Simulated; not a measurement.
# O started on a Cl site in rocksalt KCl, 64 atoms, charge −1

All numbers come from an electronic-structure code (PAW, plane waves, no spin–orbit coupling) at the single k point (¼, ¼, ¼) without its symmetry partners. The atoms were relaxed with PBEsol in a fixed cell; other functionals are single points on those atoms unless said otherwise. The valence top and gap of the host come from its small cell on a dense mesh, with the band extrema sought between the mesh points, lined up by the mean potential, HSE06 (atoms relaxed with HSE06) gap 6.59 eV. The charge correction uses an assumed dielectric constant of 4.9.

Relaxed structure:

```xyz
64
Lattice="12.4873 0.0000 0.0000 0.0000 12.4873 0.0000 0.0000 0.0000 12.4873" Properties=species:S:1:pos:R:3 pbc="T T T"
Cl    3.1260    0.0003   12.4853
Cl    3.1247    0.0041    6.2426
Cl    3.1256    6.2438    0.0019
Cl    9.3694   12.4862   12.4855
Cl    9.3682   12.4863    6.2415
Cl    9.3694    6.2428   12.4847
Cl    9.3681    6.2435    6.2405
Cl   12.4792    3.1088   12.4854
Cl   12.4803    3.1124    6.2418
Cl   12.4799    9.3761   12.4858
Cl   12.4824    9.3732    6.2421
Cl    6.2591    3.1094   12.4852
Cl    6.2545    3.1128    6.2410
Cl    6.2596    9.3768   12.4853
Cl    6.2543    9.3736    6.2414
Cl   12.4792   12.4863    3.1087
Cl   12.4787   12.4859    9.3765
Cl   12.4823    6.2430    3.1118
Cl   12.4814    6.2425    9.3718
Cl    6.2591   12.4868    3.1085
Cl    6.2583   12.4860    9.3757
Cl    6.2553    6.2434    3.1110
Cl    6.2547    6.2432    9.3715
Cl    3.1255    3.1143    3.1100
Cl    3.1246    3.1140    9.3717
Cl    3.1263    9.3750    3.1118
Cl    3.1254    9.3743    9.3713
Cl    9.3687    3.1095    3.1071
Cl    9.3678    3.1090    9.3743
Cl    9.3696    9.3772    3.1071
Cl    9.3687    9.3764    9.3749
O     3.1242    6.2430    6.2409
K     0.0168   12.4861   12.4860
K     0.0566   12.4870    6.2428
K     0.0577    6.2425   12.4856
K     0.4640    6.2422    6.2420
K     6.2346   12.4868   12.4857
K     6.1925   12.4872    6.2419
K     6.1931    6.2430   12.4851
K     5.7852    6.2426    6.2410
K     3.1255    3.1756   12.4848
K     3.1241    3.5814    6.2410
K     3.1262    9.3114   12.4852
K     3.1246    8.9016    6.2408
K     9.3692    3.1338   12.4847
K     9.3676    3.1756    6.2407
K     9.3699    9.3517   12.4847
K     9.3682    9.3112    6.2412
K     3.1256    0.0014    3.1744
K     3.1251    0.0007    9.3102
K     3.1252    6.2434    3.5801
K     3.1245    6.2434    8.9017
K     9.3693   12.4869    3.1327
K     9.3686   12.4861    9.3505
K     9.3686    6.2433    3.1729
K     9.3679    6.2429    9.3086
K     0.0157    3.1336    3.1323
K     0.0152    3.1330    9.3510
K     0.0164    9.3522    3.1326
K     0.0157    9.3519    9.3514
K     6.2346    3.1339    3.1318
K     6.2336    3.1334    9.3507
K     6.2354    9.3527    3.1320
K     6.2345    9.3525    9.3510
```

Chemical potentials μ are those of reference phases of the elements at zero temperature by the same functional (the usual solids, diamond for C, grey Sn, and the molecules H2, N2, O2, F2, Cl2, Br2 and S8).

```
                      functional  E(defect) − E(host) − Σ nμ + q·E_VBM (eV)  monopole (eV)  alignment (eV)  formation energy at E_F = VBM (eV)  moment (μB)             wall time, shared host
HSE06 (atoms relaxed with HSE06)                                       6.63           0.33           -0.09                                6.87  0 (no spin)  22 s on NVIDIA GB200 (relaxation)
```

(1) How does the monopole term follow by hand for this cubic cell?

HSE06 (atoms relaxed with HSE06) one-electron levels near the gap (the ten most localised at most), from the host's valence top, not corrected for the charge's images:

| level (eV) | spin | filling | atoms sharing it | element of the atom with most weight |
| --- | --- | --- | --- | --- |
| -0.25 | both | 2.00 | 9.4 | Cl |
| -0.22 | both | 2.00 | 7.1 | Cl |
| -0.22 | both | 2.00 | 7.1 | Cl |
| -0.21 | both | 2.00 | 7.9 | Cl |
| -0.17 | both | 2.00 | 4.8 | Cl |
| -0.08 | both | 2.00 | 4.2 | Cl |
| -0.08 | both | 2.00 | 4.3 | Cl |
| 3.02 | both | 2.00 | 1.3 | O |
| 3.02 | both | 2.00 | 1.3 | O |
| 3.02 | both | 2.00 | 1.3 | O |

All elements are taken at their own reference at once; growth conditions shift these energies, within the limits that competing phases set.

One k point and a cell of this size can leave errors of several tenths of an eV in such numbers.

Answers

(1) q²·α·e²/(4πε₀)/(2εL) with the Madelung constant α = 2.837 and e²/4πε₀ = 14.40 eV·Å: 1 × 2.837 × 14.40 / (2 × 4.9 × 12.487) = 0.33 eV.
